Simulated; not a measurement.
Structures of Re3Pt: which is lowest?

Plane-wave DFT with scalar-relativistic PAW potentials, cutoff 500 eV, Γ-centred meshes chosen by cell and gap, Gaussian smearing with energies taken to zero width. Every cell was relaxed (cell and atoms) in a run of its own, within the symmetry of its start. Functional: r2SCAN.

Relaxed structures (starts from databases or built by putting these elements on another compound's sites):
A. Pm-3n, 8 atoms in the computed cell, a = 4.922 Å; sites (symmetry × multiplicity) Re -4m.2 × 6, Pt m-3. × 2; start: built
B. Pm-3m, 4 atoms in the computed cell, a = 3.886 Å; sites (symmetry × multiplicity) Re 4/mm.m × 3, Pt m-3m × 1; start: built

Rank them by energy. Could pressure change the order?

| structure | group | E − E(lowest) (meV/atom) | V (Å³/atom) | gap on mesh (eV) |
| --- | --- | --- | --- | --- |
| B | Pm-3m | 0.0 | 14.67 | 0.00 |
| A | Pm-3n | 238 | 14.91 | 0.00 |

B is lowest, 238 meV/atom under A. The lowest is also the densest of these, so pressure wouldn't bring one of the others in at first order. Other structures may lie lower than all of these, and vibrations aren't counted.

Spin-orbit coupling is left out, which matters for the bands of heavy elements.

Of two timed runs behind this (r2SCAN cell relaxation; inputs of 4 to 8 atoms), the shorter took 1.7 min of wall time and the longer 4.7 min, on one thread of Arm Neoverse V1. Launch command: `dft run input.yaml --threads 1 --pin off --max-ram 2560MiB --backend cpu --events-out ev --progress --plain --runs-dir out`. The hosts were shared, so the times are rough. The program was a development build.
